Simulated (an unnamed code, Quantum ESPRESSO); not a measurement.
# honeycomb InP, 3 layers, AB stacking in an electric field, part 2 of 7

Aim: how honeycomb InP, 3 layers, AB stacking screens a field along its normal, and what the field does to its bands.

Quantum ESPRESSO 7.5; plane-wave DFT, vdW-DF-cx, GBRV ultrasoft pseudopotentials made under PBE; geometry and cross-check by the unnamed code with PAW datasets.

So far: The starting structure; Geometry from the unnamed code.

### Step 3. Ground state: no field

The zero-field run is the reference. tefield and dipfield are on already, so that all runs share k-points and boundary.

Level of this step: plane-wave DFT, vdW-DF-cx, GBRV ultrasoft pseudopotentials made under PBE (Quantum ESPRESSO 7.5). input_dft overrides the functional of the files.

f0.in

```
&control
  prefix = 'f0'
  outdir = './out'
  pseudo_dir = './pseudo'
  calculation = 'scf'
  tprnfor = .true.
  tefield = .true.
  dipfield = .true.
/
&system
  ibrav = 0
  nat = 6
  ntyp = 2
  ecutwfc = 40
  ecutrho = 200
  input_dft = 'vdw-df-cx'
  occupations = 'smearing'
  smearing = 'fd'
  degauss = 0.004
  edir = 3
  emaxpos = 0.97
  eopreg = 0.04
  eamp = 0.0
/
&electrons
  conv_thr = 1e-09
  mixing_beta = 0.4
  electron_maxstep = 120
  mixing_mode = 'plain'
/
ATOMIC_SPECIES
  P   30.9738  p_pbe_v1.5.uspp.F.UPF
  In  114.8180  in_pbe_v1.4.uspp.F.UPF
CELL_PARAMETERS angstrom
  4.20074492351059 0.00000000000000 -0.00000000000000
  -2.10037246175530 3.63795181857869 -0.00000000000000
  -0.00000000000000 -0.00000000000000 25.10000000000000
ATOMIC_POSITIONS crystal
  P   0.666666666667 0.333333333333 0.352932631172
  In  0.333333333333 0.666666666667 0.376196406879
  P   -0.000000000000 -0.000000000000 0.485324009027
  In  0.666666666667 0.333333333333 0.513486295188
  P   0.666666666667 0.333333333333 0.623512368402
  In  0.333333333333 0.666666666667 0.648548289332
K_POINTS automatic
  6 6 1 0 0 0
```

Launch:

```bash
$ OMP_NUM_THREADS=1 mpirun -n 4 pw.x -nk 2 -in f0.in > f0.out
```

The program printed:

```text
Program PWSCF v.7.5 starts
[citation notice left out]

     Parallel version (MPI & OpenMP), running on       4 processor cores
     Number of MPI processes:                 4
     Threads/MPI process:                     1

     MPI processes distributed on     1 nodes
[...]
Current dimensions of program PWSCF are:
     Max number of different atomic species (ntypx) = 10
     Max number of k-points (npk) =  40000
     Max angular momentum in pseudopotentials (lmaxx) =  4
     Presently no symmetry can be used with electric field

     IMPORTANT: XC functional enforced from input :
     Exchange-correlation= VDW-DF-CX
                           (   1   4  27   0   1   0   0)
     Any further DFT definition will be discarded
     Please, verify this is what you really want

     K-points division:     npool     =       2
     R & G space division:  proc/nbgrp/npool/nimage =       2
     Subspace diagonalization in iterative solution of the eigenvalue problem:
     a serial algorithm will be used

     Parallelization info
     --------------------
     sticks:   dense  smooth     PW     G-vecs:    dense   smooth      PW
     Min         429     342    105                61788    44184    7823
     Max         430     343    106                61791    44195    7842
     Sum         859     685    211               123579    88379   15665

     Using Slab Decomposition

     bravais-lattice index     =            0
     lattice parameter (alat)  =       7.9383  a.u.
     unit-cell volume          =    2588.5322 (a.u.)^3
     number of atoms/cell      =            6
     number of atomic types    =            2
     number of electrons       =        54.00
     number of Kohn-Sham states=           32
     kinetic-energy cutoff     =      40.0000  Ry
     charge density cutoff     =     200.0000  Ry
     scf convergence threshold =      1.0E-09
     mixing beta               =       0.4000
     number of iterations used =            8  plain     mixing
     Exchange-correlation= VDW-DF-CX
                           (   1   4  27   0   1   0   0)

     celldm(1)=   7.938257  celldm(2)=   0.000000  celldm(3)=   0.000000
     celldm(4)=   0.000000  celldm(5)=   0.000000  celldm(6)=   0.000000

     crystal axes: (cart. coord. in units of alat)
               a(1) = (   1.000000   0.000000  -0.000000 )
               a(2) = (  -0.500000   0.866025  -0.000000 )
               a(3) = (  -0.000000  -0.000000   5.975131 )

     reciprocal axes: (cart. coord. in units 2 pi/alat)
               b(1) = (  1.000000  0.577350  0.000000 )
               b(2) = (  0.000000  1.154701  0.000000 )
               b(3) = (  0.000000  0.000000  0.167360 )

     PseudoPot. # 1 for P  read from file:
     ./pseudo/p_pbe_v1.5.uspp.F.UPF
     Pseudo is Ultrasoft + core correction, Zval =  5.0
     Generated by new atomic code, or converted to UPF format
     Using radial grid of  903 points,  6 beta functions with:
                l(1) =   0
                l(2) =   0
                l(3) =   1
                l(4) =   1
                l(5) =   2
                l(6) =   2
     Q(r) pseudized with  8 coefficients,  rinner =    1.300   1.300   1.300
                                                       1.300   1.300

     PseudoPot. # 2 for In read from file:
     ./pseudo/in_pbe_v1.4.uspp.F.UPF
     Pseudo is Ultrasoft + core correction, Zval = 13.0
     Generated by new atomic code, or converted to UPF format
     Using radial grid of  889 points,  6 beta functions with:
                l(1) =   0
                l(2) =   0
                l(3) =   1
                l(4) =   1
                l(5) =   2
                l(6) =   2
     Q(r) pseudized with  6 coefficients,  rinner =    1.400   1.400   1.400
                                                       1.400   1.400

     atomic species   valence    mass     pseudopotential
     P                 5.00    30.97380     P ( 1.00)
     In               13.00   114.81800     In( 1.00)

     No symmetry found

   Cartesian axes

     site n.     atom                  positions (alat units)
         1        P      tau(   1) = (   0.5000000   0.2886751   2.1088186  )
         2        In     tau(   2) = (  -0.0000000   0.5773503   2.2478227  )
         3        P      tau(   3) = (   0.0000000  -0.0000000   2.8998744  )
         4        In     tau(   4) = (   0.5000000   0.2886751   3.0681477  )
         5        P      tau(   5) = (   0.5000000   0.2886751   3.7255679  )
         6        In     tau(   6) = (  -0.0000000   0.5773503   3.8751608  )

     number of k points=    20  Fermi-Dirac smearing, width (Ry)=  0.0040
                       cart. coord. in units 2pi/alat
        k(    1) = (   0.0000000   0.0000000   0.0000000), wk =   0.0555556
        k(    2) = (   0.0000000   0.1924501   0.0000000), wk =   0.1111111
        k(    3) = (   0.0000000   0.3849002   0.0000000), wk =   0.1111111
        k(    4) = (   0.0000000  -0.5773503   0.0000000), wk =   0.0555556
        k(    5) = (   0.1666667   0.0962250   0.0000000), wk =   0.1111111
        k(    6) = (   0.1666667   0.2886751   0.0000000), wk =   0.1111111
        k(    7) = (   0.1666667   0.4811252   0.0000000), wk =   0.1111111
        k(    8) = (   0.1666667  -0.4811252   0.0000000), wk =   0.1111111
        k(    9) = (   0.1666667  -0.2886751   0.0000000), wk =   0.1111111
        k(   10) = (   0.1666667  -0.0962250   0.0000000), wk =   0.1111111
[...]
k(   20) = (  -0.5000000  -0.8660254   0.0000000), wk =   0.0555556

     Dense  grid:   123579 G-vectors     FFT dimensions: (  36,  36, 216)

     Smooth grid:    88379 G-vectors     FFT dimensions: (  32,  32, 192)

     Initial potential from superposition of free atoms

     starting charge      49.4995, renormalised to      54.0000

     negative rho (up, down):  5.152E-04 0.000E+00

     %%%%%%%%%%%%%%%%%%%%%%%%%%%%%%%%%%%%%%%%%%%%%%%%%%%%%%%%%%%%%%%%%%%%%%%%
     %                                                                      %
     % You are using vdW-DF, which was implemented by the Thonhauser group. %
     % Please cite the following two papers that made this development      %
     % possible and the two reviews that describe the various versions:     %
     %                                                                      %
     %   T. Thonhauser et al., PRL 115, 136402 (2015).                      %
[...]
total energy              =    -446.43194614 Ry
     estimated scf accuracy    <       0.02321549 Ry

     iteration # 13     ecut=    40.00 Ry     beta= 0.40
[...]
negative rho (up, down):  2.815E-03 0.000E+00

[...]
Dipole                0.3792 Ry au,          0.9639 Debye
[...]
total energy              =    -446.43326281 Ry
     estimated scf accuracy    <       0.00049142 Ry

     iteration # 14     ecut=    40.00 Ry     beta= 0.40
[...]
negative rho (up, down):  1.325E-03 0.000E+00

[...]
Dipole                0.3901 Ry au,          0.9916 Debye
[...]
total energy              =    -446.43397843 Ry
     estimated scf accuracy    <       0.00080324 Ry

     iteration # 15     ecut=    40.00 Ry     beta= 0.40
[...]
negative rho (up, down):  4.649E-04 0.000E+00

[...]
Dipole                0.3984 Ry au,          1.0126 Debye
[...]
total energy              =    -446.43398219 Ry
     estimated scf accuracy    <       0.00020142 Ry

     iteration # 16     ecut=    40.00 Ry     beta= 0.40
[...]
negative rho (up, down):  2.071E-04 0.000E+00

[...]
Dipole                0.3987 Ry au,          1.0135 Debye
[...]
total energy              =    -446.43398946 Ry
     estimated scf accuracy    <       0.00004629 Ry

     iteration # 17     ecut=    40.00 Ry     beta= 0.40
[...]
negative rho (up, down):  2.067E-04 0.000E+00

[...]
Dipole                0.3990 Ry au,          1.0141 Debye
[...]
total energy              =    -446.43399091 Ry
     estimated scf accuracy    <       0.00000084 Ry

     iteration # 18     ecut=    40.00 Ry     beta= 0.40
[...]
negative rho (up, down):  2.250E-04 0.000E+00

[...]
Dipole                0.3995 Ry au,          1.0155 Debye
[...]
total energy              =    -446.43399100 Ry
     estimated scf accuracy    <       0.00000163 Ry

     iteration # 19     ecut=    40.00 Ry     beta= 0.40
[...]
negative rho (up, down):  2.325E-04 0.000E+00

[...]
Dipole                0.3999 Ry au,          1.0165 Debye
[...]
total energy              =    -446.43399052 Ry
     estimated scf accuracy    <       0.00000016 Ry

     iteration # 20     ecut=    40.00 Ry     beta= 0.40
[...]
negative rho (up, down):  2.337E-04 0.000E+00

[...]
Dipole                0.3999 Ry au,          1.0165 Debye
[...]
total energy              =    -446.43399044 Ry
     estimated scf accuracy    <          1.4E-09 Ry

     iteration # 21     ecut=    40.00 Ry     beta= 0.40
[...]
negative rho (up, down):  2.333E-04 0.000E+00

[...]
Dipole                0.3998 Ry au,          1.0161 Debye
[...]
End of self-consistent calculation

          k = 0.0000 0.0000 0.0000 ( 10925 PWs)   bands (ev):

   -15.3907 -15.2932 -15.2932 -15.1876 -15.1876 -14.3182 -14.2119 -14.2119
   -14.1055 -14.1055 -13.9668 -13.8548 -13.8548 -13.7535 -13.7535 -11.8114
   -10.5872  -9.8971  -4.7635  -2.7307  -1.7247  -1.7247  -1.2892  -0.4816
    -0.4816  -0.0771  -0.0771   0.1427   0.9870   1.3246   1.6587   3.1102

          k = 0.0000 0.1925 0.0000 ( 11004 PWs)   bands (ev):

   -15.3937 -15.2942 -15.2819 -15.1926 -15.1815 -14.3145 -14.2199 -14.2003
   -14.1113 -14.1006 -13.9634 -13.8589 -13.8430 -13.7592 -13.7477 -11.5694
   -10.3415  -9.6707  -4.7541  -3.5135  -2.6928  -2.2294  -2.1225  -1.5897
    -0.9278  -0.4110  -0.3786   0.7206   1.5722   2.2567   2.4972   3.0924

          k = 0.0000 0.3849 0.0000 ( 11076 PWs)   bands (ev):

   -15.4166 -15.2813 -15.2654 -15.2006 -15.1623 -14.3259 -14.2183 -14.1828
   -14.1212 -14.0843 -13.9744 -13.8515 -13.8259 -13.7684 -13.7285 -10.9426
    -9.6963  -9.0997  -5.8251  -4.8842  -4.1604  -3.0959  -2.7388  -1.5819
    -1.4507  -0.9838  -0.3263   0.4795   1.3479   1.8246   2.6822   3.4300

          k = 0.0000-0.5774 0.0000 ( 11106 PWs)   bands (ev):

   -15.4320 -15.2729 -15.2603 -15.2027 -15.1493 -14.3383 -14.2120 -14.1771
   -14.1248 -14.0727 -13.9858 -13.8439 -13.8207 -13.7712 -13.7153 -10.4829
    -9.2129  -8.7247  -6.6313  -5.7520  -5.0461  -2.9945  -2.7870  -1.8474
    -1.2445  -1.2301  -0.3532   0.3099   1.1390   1.3210   2.6917   3.1152

          k = 0.1667 0.0962 0.0000 ( 11004 PWs)   bands (ev):

   -15.3937 -15.2942 -15.2819 -15.1926 -15.1815 -14.3145 -14.2199 -14.2003
   -14.1113 -14.1006 -13.9634 -13.8589 -13.8430 -13.7592 -13.7477 -11.5694
   -10.3415  -9.6707  -4.7541  -3.5135  -2.6928  -2.2294  -2.1225  -1.5897
    -0.9278  -0.4110  -0.3786   0.7206   1.5722   2.2567   2.4972   3.0920

          k = 0.1667 0.2887 0.0000 ( 11056 PWs)   bands (ev):

   -15.4049 -15.2906 -15.2675 -15.1981 -15.1701 -14.3166 -14.2233 -14.1874
   -14.1172 -14.0918 -13.9648 -13.8593 -13.8291 -13.7654 -13.7364 -11.1276
    -9.8879  -9.2630  -5.3540  -4.4114  -3.7137  -3.0464  -2.8841  -1.8087
    -1.6236  -1.2041  -0.1146   0.6383   2.3962   2.7665   3.0607   3.1622

[...]
the Fermi energy is     0.0885 ev

!    total energy              =    -446.43399049 Ry
     estimated scf accuracy    <          4.8E-10 Ry
     smearing contrib. (-TS)   =      -0.00073366 Ry
     internal energy E=F+TS    =    -446.43325683 Ry

     The total energy is F=E-TS. E is the sum of the following terms:
     one-electron contribution =   -2134.33660014 Ry
     hartree contribution      =    1089.58888401 Ry
     xc contribution           =    -130.36062610 Ry
     ewald contribution        =     728.67430955 Ry
     electric field correction =       0.00077585 Ry

     convergence has been achieved in  21 iterations

     negative rho (up, down):  2.333E-04 0.000E+00

     Forces acting on atoms (cartesian axes, Ry/au):

     atom    1 type  1   force =    -0.00000018    0.00000014   -0.00036353
     atom    2 type  2   force =    -0.00000016   -0.00000015    0.00117762
     atom    3 type  1   force =    -0.00000018    0.00000015   -0.00121553
     atom    4 type  2   force =    -0.00000004    0.00000050    0.00108538
     atom    5 type  1   force =    -0.00000024    0.00000007   -0.00003517
     atom    6 type  2   force =     0.00000080   -0.00000072   -0.00064878

     Total force =     0.002144     Total SCF correction =     0.000102

[...]
=------------------------------------------------------------------------------=
   JOB DONE.
=------------------------------------------------------------------------------=
[...]
[key lines of the parts left out:]
Dipole field          0.0019 Ry au,
```

Read from the output:

```
free energy                          : -6074.0439 eV
energy at zero smearing              : -6074.0389 eV
Fermi energy                         : 0.0885 eV
dipole along the normal              : 0.2115 e·Å
valence top, on the run's zero       : -0.05700 eV
conduction bottom, on the run's zero : 0.1427 eV
gap by band count                    : 0.1997 eV
```

The run needed 21 iterations to bring the estimated error under 1e-09 Ry; the largest force on any atom, held or free, is 0.03 eV/Å.

### Step 4. Electrostatic potential

The vacuum level is read from the electrostatic potential (plot_num = 11), averaged over planes.

f0.pot.in

```
&inputpp
  prefix = 'f0'
  outdir = './out'
  filplot = 'f0.pot.dat'
  plot_num = 11
/
```

Launch:

```bash
$ OMP_NUM_THREADS=1 mpirun -n 4 pp.x -in f0.pot.in > f0.pot.out
```

This step gave:

```
slope of the potential above                                          : 4.15e-4 eV/Å
upper vacuum line continued to the top atoms, over the valence top    : 3.391 eV
slope of the potential below                                          : -5.09e-5 eV/Å
lower vacuum line continued to the bottom atoms, over the valence top : 5.899 eV
vacuum level at the upper face over the valence top of the mesh       : 3.394 eV
vacuum level at the lower face over the valence top of the mesh       : 5.899 eV
```

The vacuum is flat to 0.4 meV/Å, so its level is well defined. Inside the slab the curve depends on the local part of the pseudopotentials; only the vacuum level has a meaning of its own.

(Part 2 of 7 ends here.)

[Logs are printed without paths, hosts, clocks, repeated set-up lines and the standing remarks that a program may print on its own settings, such as how far it seeks lower states.]

[Hosts, paths, dates, database ids (printed as entryN), source tags and the programs' standing remarks are cut or masked in the printed files.]

[Maps of the electrostatic potential energy from the unnamed code leave out the sawtooth potential of an applied field or a dipole correction, so their vacuum need not be flat; planar profiles and work functions include it.]
